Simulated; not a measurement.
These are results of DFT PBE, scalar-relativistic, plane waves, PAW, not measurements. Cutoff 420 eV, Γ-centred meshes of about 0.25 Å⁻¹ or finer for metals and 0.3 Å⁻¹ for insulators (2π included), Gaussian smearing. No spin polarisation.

These are static total energies at zero pressure.

Two forms of B₆N were relaxed alike.

1.

```yaml
crystal:
  lattice:
    - [3.00551, 0.00000, 0.00000]
    - [-1.50276, 2.60285, 0.00000]
    - [0.00000, 0.00000, 6.45397]
  atoms:
    - { symbol: B, position: [0.00000, 0.00000, 0.79195] }
    - { symbol: B, position: [0.00000, 0.00000, 0.20805] }
    - { symbol: B, position: [0.33333, 0.66667, 0.64271] }
    - { symbol: B, position: [0.33333, 0.66667, 0.35729] }
    - { symbol: B, position: [0.66667, 0.33333, 0.35729] }
    - { symbol: B, position: [0.66667, 0.33333, 0.64271] }
    - { symbol: N, position: [0.00000, 0.00000, 0.00000] }
```

2.

```yaml
crystal:
  lattice:
    - [2.72095, 1.57094, 4.07632]
    - [-2.72095, 1.57094, 4.07632]
    - [0.00000, -3.14188, 4.07632]
  atoms:
    - { symbol: B, position: [0.67097, 0.20336, 0.20336] }
    - { symbol: B, position: [0.20336, 0.20336, 0.67097] }
    - { symbol: B, position: [0.20336, 0.67097, 0.20336] }
    - { symbol: B, position: [0.00103, 0.33524, 0.00103] }
    - { symbol: B, position: [0.00103, 0.00103, 0.33524] }
    - { symbol: B, position: [0.33524, 0.00103, 0.00103] }
    - { symbol: B, position: [0.79664, 0.32903, 0.79664] }
    - { symbol: B, position: [0.32903, 0.79664, 0.79664] }
    - { symbol: B, position: [0.79664, 0.79664, 0.32903] }
    - { symbol: B, position: [0.66476, 0.99897, 0.99897] }
    - { symbol: B, position: [0.99897, 0.66476, 0.99897] }
    - { symbol: B, position: [0.99897, 0.99897, 0.66476] }
    - { symbol: N, position: [0.37291, 0.37291, 0.37291] }
    - { symbol: N, position: [0.62709, 0.62709, 0.62709] }
```

Question: Which is lower in energy, and by how much?

Answer: Cell 2 is lower, by 0.57 eV/atom. Cell 1 has space group P6/mmm (No. 191), 7.2 Å³/atom and no gap on its mesh; cell 2 has space group R-3m (No. 166), 7.5 Å³/atom and no gap. Counting B atoms around N (those within 1.25 times the shortest such distance or 1.15 times the sum of covalent radii), cell 1 has N 2 and cell 2 has N 3. Cell 1 holds B–B nets (shortest 1.74 Å); cell 2 holds B–B bonds in all directions (shortest 1.69 Å). The lower one is the more open, so pressure narrows the difference. Both come from trial cells of a structure search.

Trial moments fell under 0.15 μB along the way in P6/mmm and R-3m; another start might hold them. With atoms moved at random, cell 2 came back. Cell 1 had no clear such test and can be a saddle point.

Wall time of the runs, where recorded: PBE single point (4 runs, 7 to 14 atoms), 13 to 67 s each on one thread; PBE cell relaxation (2 runs, 7 to 14 atoms), 68 to 77 s each on one thread; PBE phonon run, 16 min on 3 threads. They ran on Intel Xeon at 2.5 GHz (Skylake/Cascade Lake). Launch command of the longest: `dft run input.yaml --threads 3 --pin off --max-ram 7680MiB --backend cpu --events-out ev --progress --plain --runs-dir out`. The times give a sense of scale, and aren't a controlled comparison. The hosts were shared, so the times are rough. The program was a development build.
